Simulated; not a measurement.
An input (plane waves, PAW) for EuN, relaxed from a WC-type start to space group Amm2 (read at 0.02 Å) that has something wrong with it:

```yaml
crystal:
  lattice:
    - [3.4355693563, -2.85694462277e-11, 0.0]
    - [-1.717784678125, 3.006326162114, 0.0]
    - [0.0, 0.0, 3.1293902671]
  atoms:
    - { symbol: Eu, position: [-0.0046372333, -0.0092744665, 0.0], spin: 6.0 }
    - { symbol: "N", position: [0.6713038999, 0.3426077999, 0.5] }
basis:
  ecutwfc: 420
  ecutrho_ratio: 4
kpoints:
  mp_grid: { grid: [10, 10, 10] }
hamiltonian:
  xc: pbe
  hubbard: { sites: [{ species: Eu, l: f, u_eff: 6.0 }] }
scf:
  occupations: { method: gaussian, width: 0.05 }
  max_iter: 50
output:
  forces: true
  stress: true
magnetization:
  spin_polarized: true
accuracy: 2.5
```

Launched as:
```sh
dft run input.yaml --threads 2 --pin off --max-ram 2662MiB --backend cpu --events-out ev --progress --plain --runs-dir out
```

Task: What is wrong with it?

Result: A value of the wrong type. Against the sound input: accuracy: 2.5 (the cap on iterations is only a precaution).

What the program printed:

```
Error: YAML parse error: error: line 25 column 1: unknown variant `2.5`, expected one of low, medium, high
  --> <input>:25:1
   |
```

The input was refused before any iteration. Cost: 0.02 s on 2 threads of AMD EPYC 9R45 96-Core Processor (Zen 5), on a shared host, peak memory 0.032 GiB. The run before the change (PBE+U (U_eff = 6 eV on Eu 4f), 420 eV, 10×10×10 mesh) gave:

| run | P (GPa) | gap on the mesh (eV) | cell moment (μB) | largest force component (eV/Å) |
| --- | --- | --- | --- | --- |
| sound | 0.1 | metal | 6.02 | 0.002 |

The two runs also differ in their start: the sound one had the moments 6.70, 0.00 μB typed, and went on from the state of an earlier run.

This is a trial structure; measured cells of the compound in the Crystallography Open Database are in space group Fm-3m (rock salt).

Of that run: With a Hubbard U or exact exchange the result depends on the state in which the open shell ends, and a lower one can't be excluded. For an f⁶ shell, the formal count of Eu here, Hund's rules give L = S = 3 and J = 0, a non-magnetic ion. Spin-polarised DFT, with or without U, favours a large spin moment instead, a known failure, so moments and magnetic energies here aren't predictions.
